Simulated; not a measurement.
# Relaxing nickel (simple cubic)

Method: DFT, BLYP, plane waves (420 eV) with PAW, scalar-relativistic. (PAW data from PBE, frozen cores regenerated.)

k-point mesh 12×12×12, Fermi-Dirac smearing 0.05 eV, starting moments 0.80, -0.80 μB. Cell and atoms relax.

Starting structure:

```
Ni
1.0
     0.00000    2.27759    2.27759
     2.27759    0.00000    2.27759
     2.27759    2.27759    0.00000
Ni
2
Direct
  0.00000 0.00000 0.00000
  0.50000 0.50000 0.50000
```

Task: What cell does the relaxation end in?

Result: Pm-3m with a = 2.364 Å; 13.21 Å³ per atom against 11.81 at the start (11.8 %).

Task: How much energy does the relaxation gain?

Result: 72.3 meV per atom.

Task: Which magnetic state does it end in?

Result: non-magnetic.

Run time: the BLYP relaxation behind this (2 atoms in its input) needed 13 s of wall time on 2 threads of Arm Neoverse V2. The host was shared with other jobs. The program was a development build.
